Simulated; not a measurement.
Input

```yaml
crystal:
  lattice:
    - [2.99931045, 0.0, 0.0]
    - [0.0, 2.99931045, 0.0]
    - [0.0, 0.0, 2.99931045]
  atoms:
    - { symbol: Sb, position: [0.0, 0.0, 0.0] }
hamiltonian:
  xc: rpbe
  pseudopotentials:
    kind: paw
    paw:
      Sb: "pseudopotentials/Sb.paw"
basis:
  ecutwfc: 420
  fft_grid_basis: typed
kpoints:
  mp_grid: { grid: [11, 11, 11], shift: [0, 0, 0] }
magnetization:
  spin_polarized: false
scf:
  occupations: { method: fermi_dirac, width: 0.1 }
  lower_state_search: "off"
output:
  stress: true
```

and its output:

```
Engine: dft, x86_64-unknown-linux-gnu
Pseudopotentials: kind: paw
Pseudopotential: Sb, paw, valence charge 15, recommended cutoff 420 eV (normal) 
Functional definition: RPBE
  parameter kappa = 0.804
  parameter beta = 0.06672455060314922
  exchange = rpbe_x(kappa = kappa, mu = beta*pi^2/3)
  correlation = pbe_c(beta = beta)
Crystal: 1 atoms, lattice volume = 26.981 Å³
Basis set: ecut = 420 eV, 515 PW (Γ)
Bands: 12, of which v1, the nominal top of the filled ones, is band 8 counted from 1 (7 counted from 0)
Symmetry: 48 space group operations
Space group: Pm-3m (ITA 221), of the structure as read, at distance tolerance 3.0e-5 Å
k-points: 56 of 1331
Non-local potential: Sb, projectors of the file, l = 0: 2, l = 1: 2, l = 2: 2, l = 3: 2
PAW form: soft (Blöchl's): semilocal exchange-correlation on the pseudo side does not see the compensation charge
PAW frozen core: Sb, regenerated for the run's functional, and the local potential with it (the file was generated under x = pbe(κ = 0.804, μ = 0.2195149727645171), c = pbe(β = 0.06672455060314922))
PAW one-centre angular grid: Sb, 590 points (default); XC on 64 Gauss nodes
Initial density: superposition of atomic densities (neutral atoms: chi_scale 0, normalization atom), corrected by the library's trained network
Initial wavefunctions: pseudopotential atomic-orbital guess
Functional: x = rpbe, c = pbe(β = 0.06672455060314922)
SCF iter   1: F=—  HF=-6493.018326 eV  |F-HF|=—  |Δ(HF+E_count)|=         —  Δρ=3.00e-3  dr2=8.47e-4  ethr=1.77e-3  ⟨swp⟩=5.1  Hψ=3945  notcnv=0
SCF iter   2: F=—  HF=-6493.017622 eV  |F-HF|=—  |Δ(HF+E_count)|=   7.04e-4  Δρ=1.27e-3  dr2=1.78e-4  ethr=5.65e-6  ⟨swp⟩=2.0  Hψ=1472  notcnv=0
SCF iter   3: F=—  HF=-6493.017682 eV  |F-HF|=—  |Δ(HF+E_count)|=   6.02e-5  Δρ=4.67e-4  dr2=2.37e-5  ethr=1.19e-6  ⟨swp⟩=1.9  Hψ=727  notcnv=0
SCF iter   4: F=—  HF=-6493.017685 eV  |F-HF|=—  |Δ(HF+E_count)|=   2.58e-6  Δρ=6.78e-5  dr2=7.58e-7  ethr=1.58e-7  ⟨swp⟩=3.0  Hψ=1084  notcnv=0
iter 5 did not close the SCF: its close was put off for the readings that it lacked (scf_convergence_deferred on its scf_iter line)
SCF iter   5: F=-6493.017685 eV  HF=-6493.017685 eV  |F-HF|=4.82e-8  |Δ(HF+E_count)|=   4.61e-7  Δρ=1.93e-5  dr2=5.49e-8  ethr=5.06e-9  ⟨swp⟩=2.0  Hψ=1079  notcnv=0
SCF iter   6: F=-6493.017685 eV  HF=-6493.017685 eV  |F-HF|=4.33e-9  |Δ(HF+E_count)|=   1.85e-8  Δρ=5.53e-6  dr2=3.93e-9  ethr=3.66e-10  ⟨swp⟩=2.6  Hψ=2352  notcnv=0
SCF 1 converged in 6 iterations: F = -6493.017685 eV  dr2 = 3.93e-9
SCF converged after 6 iterations
Free energy (F): -6493.017685 eV
Harris-Foulkes:  -6493.017685 eV  (|F-HF|=4.33e-9)
Internal energy: -6492.996783 eV  (E = F + TS)
E sigma→0 (E₀):  -6493.007234 eV
Entropy (-TS):   -0.020902 eV (-20.902 meV/atom)
Fermi energy:    11.643245 eV
--- Per-component energies (eV) ---
  E_band       = -144.457255
  E_kinetic    = 207.878554
  E_local      = -1490.879167  (includes V_loc(G=0)·N_el)
  E_nonlocal   = 362.150168
  E_hartree    = 683.981507
  E_xc         = -139.111093
  E_vxc        = -96.794571  (∫ρ·V_xc dr)
  E_paw        = -4584.551777  (= ΣΔE_a)
  E_vpaw       = -494.777924  (= ΣTr[D̂ρ^β])
  E_aug_tail   = -0.000001  (compensation charges beyond the density's cutoff)
  E_ewald      = -1532.455153
  E_core_change = -0.009821  (= ΣΔE_core)
  E_smearing   = -0.020902  (= −TS)
  E_closure    = 0.000000  (closes the sum)
  Σ components = -6493.017685   (vs F -6493.017685, Δ=0.00e0)
--- Stress (GPa, compression-positive) ---
        9.129789       0.000000       0.000000
       -0.000000       9.129789       0.000000
        0.000000       0.000000       9.129789
  P = ⅓ Tr σ = 9.1298 GPa (91.298 kbar)
```

Command:

```sh
dft run input.yaml --threads 2 --pin off --max-ram 5120MiB --backend cpu --events-out ev --progress --plain --runs-dir out
```

On 2 threads of AMD EPYC 7571 (shared host) this took about 2 s of wall time and 3.3 s of CPU time.
